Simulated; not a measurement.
An input:

```yaml
crystal:
  lattice:
    - [3.3433794427, 0.0, 0.0]
    - [-1.6716897214, 2.8954515319, 0.0]
    - [0.0, 0.0, 5.3095739376]
  atoms:
    - { symbol: Sc, position: [0.3333333333, 0.6666666667, 0.25], spin: 0.282 }
    - { symbol: Sc, position: [0.6666666667, 0.3333333333, 0.75], spin: 0.282 }
hamiltonian:
  xc: rpbe
  pseudopotentials:
    kind: paw
    paw:
      Sc: "pseudopotentials/Sc.paw"
basis:
  ecutwfc: 420
  fft_grid_basis: typed
kpoints:
  mp_grid: { grid: [18, 18, 10], shift: [0, 0, 0] }
magnetization:
  spin_polarized: true
scf:
  occupations: { method: fermi_dirac, width: 0.05 }
output:
  stress: true
```

and its output:

```
Engine: dft, aarch64-unknown-linux-gnu
Pseudopotentials: kind: paw
Pseudopotential: Sc, paw, valence charge 11, recommended cutoff 420 eV (normal) 
Functional definition: RPBE
  parameter kappa = 0.804
  parameter beta = 0.06672455060314922
  exchange = rpbe_x(kappa = kappa, mu = beta*pi^2/3)
  correlation = pbe_c(beta = beta)
Crystal: 2 atoms, lattice volume = 51.400 Å³
Basis set: ecut = 420 eV, 989 PW (Γ)
Bands: 16, of which v1, the nominal top of the filled ones, is band 11 counted from 1 (10 counted from 0)
Symmetry: 24 space group operations
Space group: P63/mmc (ITA 194), of the structure as read, at distance tolerance 3.7e-5 Å
Magnetic group: BNS 194.263 (UNI 1493), of the structure as read, at distance tolerance 3.7e-5 Å
k-points: 222 of 3240
Non-local potential: Sc, projectors of the file, l = 0: 3, l = 1: 2, l = 2: 3, l = 3: 1
PAW form: soft (Blöchl's): semilocal exchange-correlation on the pseudo side does not see the compensation charge
PAW frozen core: Sc, regenerated for the run's functional, and the local potential with it (the file was generated under x = pbe(κ = 0.804, μ = 0.2195149727645171), c = pbe(β = 0.06672455060314922))
PAW one-centre angular grid: Sc, 590 points (default); XC on 64 Gauss nodes
Initial density: superposition of atomic densities (chi_scale 0.1, normalization cell)
Starting moments: Σ|m| = 0.564 μB on 2 of 2 sites
Initial wavefunctions: pseudopotential atomic-orbital guess
Functional: x = rpbe, c = pbe(β = 0.06672455060314922)
iter 1 solved again at ethr=1.78e-3 eV; its pass at ethr=3.10e-3 eV (dr2=3.91e-1 eV) is discarded
SCF iter   1: F=—  HF=-4280.496234 eV  |F-HF|=—  |Δ(HF+E_count)|=         —  Δρ=1.89e-2 (↑1.89e-2 ↓6.72e-3)  dr2=3.91e-1  dr2_m=3.26e-2  M=0.218 μB ∫|m|=0.218 μB  β_m=0.30  ethr=1.78e-3  ⟨swp⟩=1.0  Hψ=38273  notcnv=0
Mixer restart at iter 1: flushing history
spin=Collinear: Kerker preconditioning applied to the charge; magnetization (m = ρ↑ − ρ↓) channel mixes plain (no charge-response kernel on spin).
SCF iter   2: F=—  HF=-4280.384635 eV  |F-HF|=—  |Δ(HF+E_count)|=   1.12e-1  Δρ=1.30e-2 (↑1.30e-2 ↓5.27e-3)  dr2=1.95e-1  dr2_m=1.60e-2  M=0.222 μB ∫|m|=0.222 μB  β_m=0.63  ethr=1.78e-3  ⟨swp⟩=2.0  Hψ=9049  notcnv=0
SCF iter   3: F=—  HF=-4280.322787 eV  |F-HF|=—  |Δ(HF+E_count)|=   6.18e-2  Δρ=2.00e-3 (↑2.00e-3 ↓1.84e-3)  dr2=5.58e-3  dr2_m=4.92e-5  M=0.238 μB ∫|m|=0.238 μB  β_m=0.81  ethr=8.85e-4  ⟨swp⟩=3.0  Hψ=13373  notcnv=0
SCF iter   4: F=—  HF=-4280.329350 eV  |F-HF|=—  |Δ(HF+E_count)|=   6.56e-3  Δρ=5.46e-4 (↑5.46e-4 ↓4.53e-4)  dr2=1.46e-4  dr2_m=7.81e-5  M=0.267 μB ∫|m|=0.267 μB  β_m=0.91  ethr=2.54e-5  ⟨swp⟩=2.9  Hψ=13456  notcnv=0
SCF iter   5: F=—  HF=-4280.329606 eV  |F-HF|=—  |Δ(HF+E_count)|=   2.56e-4  Δρ=3.92e-4 (↑3.92e-4 ↓3.60e-4)  dr2=8.06e-6  dr2_m=6.47e-5  M=0.299 μB ∫|m|=0.299 μB  β_m=0.95  ethr=6.61e-7  ⟨swp⟩=2.0  Hψ=8514  notcnv=0
SCF iter   6: F=—  HF=-4280.330043 eV  |F-HF|=—  |Δ(HF+E_count)|=   4.37e-4  Δρ=4.14e-4 (↑3.88e-4 ↓4.14e-4)  dr2=3.50e-6  dr2_m=7.47e-5  M=0.361 μB ∫|m|=0.361 μB  β_m=0.95  ethr=3.67e-8  ⟨swp⟩=2.4  Hψ=12593  notcnv=0
SCF iter   7: F=-4280.332409 eV  HF=-4280.332272 eV  |F-HF|=1.37e-4  |Δ(HF+E_count)|=   2.23e-3  Δρ=4.78e-4 (↑4.78e-4 ↓4.68e-4)  dr2=3.32e-5  dr2_m=9.81e-5  M=0.606 μB ∫|m|=0.606 μB  β_m=0.85  ethr=1.59e-8  ⟨swp⟩=4.3  Hψ=18663  notcnv=0
SCF iter   8: F=-4280.334099 eV  HF=-4280.334118 eV  |F-HF|=1.93e-5  |Δ(HF+E_count)|=   1.85e-3  Δρ=2.65e-4 (↑1.59e-4 ↓2.65e-4)  dr2=1.22e-4  dr2_m=4.27e-6  M=0.861 μB ∫|m|=0.861 μB  β_m=0.99  ethr=1.59e-8  ⟨swp⟩=4.2  Hψ=19330  notcnv=0
SCF iter   9: F=-4280.332993 eV  HF=-4280.332868 eV  |F-HF|=1.24e-4  |Δ(HF+E_count)|=   1.25e-3  Δρ=4.79e-4 (↑4.79e-4 ↓4.47e-4)  dr2=9.94e-6  dr2_m=9.89e-5  M=0.667 μB ∫|m|=0.667 μB  β_m=0.23  ethr=1.59e-8  ⟨swp⟩=3.8  Hψ=16408  notcnv=0  recentre
SCF iter  10: F=-4280.331548 eV  HF=-4280.330765 eV  |F-HF|=7.84e-4  |Δ(HF+E_count)|=   2.10e-3  Δρ=1.45e-3 (↑1.45e-3 ↓1.23e-3)  dr2=3.87e-4  dr2_m=7.91e-4  M=1.102 μB ∫|m|=1.103 μB  β_m=0.99  ethr=1.59e-8  ⟨swp⟩=4.1  Hψ=21244  notcnv=0  recentre
SCF iter  11: F=-4280.333764 eV  HF=-4280.333709 eV  |F-HF|=5.43e-5  |Δ(HF+E_count)|=   2.94e-3  Δρ=3.37e-4 (↑3.37e-4 ↓3.05e-4)  dr2=1.10e-5  dr2_m=4.67e-5  M=0.768 μB ∫|m|=0.768 μB  β_m=0.99  ethr=1.59e-8  ⟨swp⟩=4.0  Hψ=21307  notcnv=0  recentre
SCF iter  12: F=-4280.334123 eV  HF=-4280.334123 eV  |F-HF|=4.61e-7  |Δ(HF+E_count)|=   4.13e-4  Δρ=3.60e-5 (↑3.60e-5 ↓2.93e-5)  dr2=2.11e-7  dr2_m=4.50e-7  M=0.869 μB ∫|m|=0.869 μB  β_m=0.99  ethr=1.59e-8  ⟨swp⟩=3.0  Hψ=14143  notcnv=0
SCF iter  13: F=-4280.334125 eV  HF=-4280.334125 eV  |F-HF|=2.59e-8  |Δ(HF+E_count)|=   2.65e-6  Δρ=6.83e-6 (↑6.83e-6 ↓5.58e-6)  dr2=1.64e-8  dr2_m=1.36e-8  M=0.878 μB ∫|m|=0.878 μB  β_m=1.00  ethr=9.59e-10  ⟨swp⟩=3.0  Hψ=13348  notcnv=0
SCF iter  14: F=-4280.334125 eV  HF=-4280.334125 eV  |F-HF|=5.72e-8  |Δ(HF+E_count)|=   1.96e-7  Δρ=1.03e-5 (↑1.03e-5 ↓9.80e-6)  dr2=8.64e-9  dr2_m=4.61e-8  M=0.879 μB ∫|m|=0.880 μB  β_m=1.00  ethr=7.48e-11  ⟨swp⟩=2.1  Hψ=11867  notcnv=0
SCF iter  15: F=-4280.334126 eV  HF=-4280.334126 eV  |F-HF|=2.43e-9  |Δ(HF+E_count)|=   3.17e-7  Δρ=2.22e-6 (↑2.22e-6 ↓2.02e-6)  dr2=3.42e-10  dr2_m=2.07e-9  M=0.877 μB ∫|m|=0.877 μB  β_m=1.00  ethr=3.93e-11  ⟨swp⟩=3.0  Hψ=13427  notcnv=0
SCF iter  16: F=-4280.334126 eV  HF=-4280.334126 eV  |F-HF|=4.55e-12  |Δ(HF+E_count)|=   1.43e-8  Δρ=6.70e-8 (↑6.22e-8 ↓6.70e-8)  dr2=2.28e-12  dr2_m=1.58e-12  M=0.877 μB ∫|m|=0.877 μB  β_m=1.00  ethr=1.55e-12  ⟨swp⟩=3.0  Hψ=13693  notcnv=0
SCF iter  17: F=-4280.334126 eV  HF=-4280.334126 eV  |F-HF|=4.55e-12  |Δ(HF+E_count)|=  1.64e-11  Δρ=9.28e-8 (↑9.28e-8 ↓8.22e-8)  dr2=1.80e-12  dr2_m=3.33e-12  M=0.877 μB ∫|m|=0.877 μB  ethr=1.00e-12  ⟨swp⟩=1.0  Hψ=17508  notcnv=0
SCF 1 converged in 17 iterations: F = -4280.334126 eV  dr2 = 1.80e-12
at 2 of the mixer's solves, the last at iteration 7, it left a direction of its history that read negative out of its fit and stepped the other way along it
SCF converged after 17 iterations
Magnetization: 0.8766 μB (11.4383 up, 10.5617 down)
Absolute magnetization: 0.8768 μB (∫|ρ↑−ρ↓|, with the PAW one-centre terms)
Spin contamination: 0.0061 ħ² per cell (⟨S²⟩ above its minimum at these occupations)
Per-site moments (μB) at R_I (Å): [(0.28231541855081, 1.3539778176211348), (0.2823154185508098, 1.3539778176211348)]
Free energy (F): -4280.334126 eV
Harris-Foulkes:  -4280.334126 eV  (|F-HF|=4.55e-12)
Internal energy: -4280.305941 eV  (E = F + TS)
E sigma→0 (E₀):  -4280.320033 eV
Entropy (-TS):   -0.028185 eV (-14.092 meV/atom)
Fermi energy:    8.920696 eV
--- Per-component energies (eV) ---
  E_band       = -348.693967
  E_kinetic    = 519.537242
  E_local      = -1718.492297  (includes V_loc(G=0)·N_el)
  E_nonlocal   = 163.851919
  E_hartree    = 587.103487
  E_xc         = -208.451282
  E_vxc        = -257.123512  (∫ρ·V_xc dr)
  E_paw        = -1918.724738  (= ΣΔE_a)
  E_vpaw       = -230.674327  (= ΣTr[D̂ρ^β])
  E_aug_tail   = 0.000022  (compensation charges beyond the density's cutoff)
  E_ewald      = -1705.026097
  E_core_change = -0.104196  (= ΣΔE_core)
  E_smearing   = -0.028185  (= −TS)
  E_closure    = 0.000000  (closes the sum)
  Σ components = -4280.334126   (vs F -4280.334126, Δ=0.00e0)
--- Stress (GPa, compression-positive) ---
        0.004964       0.000000       0.000000
        0.000000       0.004964       0.000000
        0.000000       0.000000      -0.049002
  P = ⅓ Tr σ = -0.0130 GPa (-0.130 kbar)
```

The RPBE equation of state behind this (2 atoms in its input) took 8.3 s of wall time on 4 threads (processor not recorded). The program was a development build.
